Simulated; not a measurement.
# EuSi (CrB-type structure)

Method: PBE, scalar-relativistic; collinear spin; PAW, 420 eV, 8×8×8 k-mesh, Gaussian smearing of 0.05 eV. The datasets are the program's generated set soft_2.

```cif
data_structure
_symmetry_space_group_name_H-M 'P 1'
_symmetry_Int_Tables_number 1
_cell_length_a 5.9657
_cell_length_b 5.9657
_cell_length_c 3.9467
_cell_angle_alpha 90.000
_cell_angle_beta 90.000
_cell_angle_gamma 135.232
_cell_volume 98.92
loop_
_atom_site_label
_atom_site_type_symbol
_atom_site_fract_x
_atom_site_fract_y
_atom_site_fract_z
_atom_site_occupancy
Eu1 Eu 0.85890 0.14110 0.25000 1
Eu2 Eu 0.14110 0.85890 0.75000 1
Si1 Si 0.56648 0.43352 0.25000 1
Si2 Si 0.43352 0.56648 0.75000 1
```

The structure was built from a prototype; whether the compound forms in it isn't claimed.

The geometry is fixed. Moments are started on Eu in several ways. Signs follow the order of those atoms. q is the propagation vector of an order in a doubled cell, in units of this cell's reciprocal vectors; doubled cells take an equivalent mesh or are counted from a ferromagnetic run in the same cell, unless said otherwise. Energies count from the first row, the state in which the cell was relaxed.

The starts:
- ferromagnetic
- no spin polarisation
- antiferromagnetic in the cell, signs +-
- antiparallel, q = (0, 0, 1/2), signs ++--
- antiparallel, q = (0, 1/2, 0), signs ++--
- antiparallel, q = (0, 1/2, 1/2), signs ++--

(1) Which start ends lowest?

Answer:

(1) Lowest: ferromagnetic.

| start | largest typed moment (μB) | ΔE (meV/atom) | gap on the mesh (eV) | P (GPa) | final spin moments (μB) |
| --- | --- | --- | --- | --- | --- |
| ferromagnetic | 7.00 | 0.0 | metal | 0.0 | Eu 6.75 |
| no spin polarisation | 0.00 | 3493.3 | metal | -5.3 | none |
| antiferromagnetic in the cell, signs +- | 7.00 | 25.7 | metal | 0.2 | Eu 6.70, -6.70 |
| antiparallel, q = (0, 0, 1/2), signs ++-- | 7.00 | 20.6 | metal | 0.1 | Eu 6.72, -6.72 |
| antiparallel, q = (0, 1/2, 0), signs ++-- | 7.00 | 21.9 | metal | 0.2 | Eu 6.71, -6.71 |
| antiparallel, q = (0, 1/2, 1/2), signs ++-- | 7.00 | 25.7 | metal | 0.2 | Eu 6.70, -6.70 |

The program noted a lower state or an instability beside: antiferromagnetic in the cell, signs +-; antiparallel, q = (0, 0, 1/2), signs ++--; antiparallel, q = (0, 1/2, 0), signs ++--; antiparallel, q = (0, 1/2, 1/2), signs ++--. The lower rows of the table may be what it saw.

The atoms aren't at rest in: no spin polarisation (forces up to 0.33 eV/Å), so relaxing would lower that row.

The row without spin polarisation prices the pairing of the open shell's electrons, not a magnetic ordering energy.

Only orders that fit these small cells were tried, so the real crystal's order may be another.

Without a U the 4f levels of Eu lie too near the Fermi level, so their share of the states there, and what hangs on it, is overstated. These numbers lack spin–orbit coupling. Site moments are of spin, integrated over atomic spheres.

The state of the open shells isn't shown to be the lowest.

Run times: 8 of the runs behind this (inputs of 4 to 8 atoms) took 22 s to 3.3 min of wall time each (median 1.7 min), on 2 threads of Arm Neoverse V1. Among them: PBE single point (6 runs, 4 to 8 atoms), 22 s to 2.6 min each; PBE cell relaxation (4 atoms), 3.3 min. Launch command: `dft run input.yaml --threads 2 --pin off --max-ram 2662MiB --backend cpu --events-out ev --progress --plain --runs-dir out`. The times give a sense of scale, and aren't a controlled comparison. The hosts were shared, and the program was a development build.
